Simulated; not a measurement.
# Equation of state of cobalt, omega (AlB2-type)

These are results of DFT, PBE, plane waves (420 eV) with PAW, scalar-relativistic, not measurements.

The cell is scaled uniformly from the relaxed one, with fractional coordinates and shape fixed. Energies are extrapolated to zero smearing, pressures are those at the given smearing. Magnetic state: ferromagnetic.

| V (Å³/atom) | E − E₀ (meV/atom) | P (GPa) | sphere moment (μB) |
| --- | --- | --- | --- |
| 9.732 | 129.9 | 35.44 | 1.61 |
| 10.174 | 52.7 | 20.87 | 1.67 |
| 10.616 | 11.9 | 9.14 | 1.71 |
| 11.059 | 0.1 | -0.08 | 1.74 |
| 11.501 | 10.9 | -7.40 | 1.77 |
| 11.943 | 39.8 | -13.23 | 1.80 |
| 12.386 | 83.1 | -17.86 | 1.83 |

**Question.** Fit a third-order Birch-Murnaghan equation.

**Answer.** V₀ = 11.05 Å³/atom, B₀ = 206 GPa, B₀′ = 4.8.

Timing: 7 timed runs behind this (PBE equation of state; inputs of 3 atoms) took 30 to 59 s of wall time each (median 52 s), on one thread of Intel Xeon Platinum 8259CL (Skylake/Cascade Lake). The hosts were shared, so the times are rough. The program was a development build.
